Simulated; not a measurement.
Theory: DFT PBE, scalar-relativistic, plane waves, PAW. All cells share a 420 eV cutoff and Γ-centred k meshes spaced at most about 0.3 Å⁻¹ (about 0.25 or finer for metals, 2π included). No spin polarisation.

All energies are static (0 K, no zero-point motion).

Two relaxed structures of Hf3Cd:

A.

```cif
data_structure
_symmetry_space_group_name_H-M 'Pm-3m'
_symmetry_Int_Tables_number 221
_cell_length_a 4.4208
_cell_length_b 4.4208
_cell_length_c 4.4208
_cell_angle_alpha 90.000
_cell_angle_beta 90.000
_cell_angle_gamma 90.000
_cell_volume 86.40
loop_
_atom_site_label
_atom_site_type_symbol
_atom_site_symmetry_multiplicity
_atom_site_Wyckoff_symbol
_atom_site_fract_x
_atom_site_fract_y
_atom_site_fract_z
_atom_site_occupancy
Hf1 Hf 3 c 0.00000 0.50000 0.50000 1
Cd1 Cd 1 a 0.00000 0.00000 0.00000 1
```

B.

```cif
data_structure
_symmetry_space_group_name_H-M 'Pm-3n'
_symmetry_Int_Tables_number 223
_cell_length_a 5.5711
_cell_length_b 5.5711
_cell_length_c 5.5711
_cell_angle_alpha 90.000
_cell_angle_beta 90.000
_cell_angle_gamma 90.000
_cell_volume 172.91
loop_
_atom_site_label
_atom_site_type_symbol
_atom_site_symmetry_multiplicity
_atom_site_Wyckoff_symbol
_atom_site_fract_x
_atom_site_fract_y
_atom_site_fract_z
_atom_site_occupancy
Hf1 Hf 6 c 0.00000 0.50000 0.25000 1
Cd1 Cd 2 a 0.00000 0.00000 0.00000 1
```

**Question.** Which would you expect to be lower, and how large is the difference?

**Answer.** A is lower, by 27 meV/atom. A has the Cu3Au (L1_2) type, space group Pm-3m (No. 221), 21.6 Å³/atom and no gap on its mesh; B has the A15 type, space group Pm-3n (No. 223), 21.6 Å³/atom and no gap. Counting all near atoms (those within 1.25 times the shortest distance at each site; a plus sign parts nearer from farther groups), A has Hf 12, Cd 12 and B has Hf 2+12, Cd 12. In A, Hf is surrounded by 4 Cd at 3.13 Å and 8 Hf at 3.13 Å; Cd has 12 Hf at 3.13 Å. In B, Hf has 2 Hf at 2.79 Å, 4 Cd at 3.11 Å and 8 Hf at 3.41 Å; Cd has 12 Hf at 3.11 Å. Both come from invented guesses.

The k mesh leaves some 4 meV/atom of noise in the energy of each metallic cell. Spin–orbit coupling, which can matter for Hf, is left out. Cells relaxed within their symmetry can be saddle points.
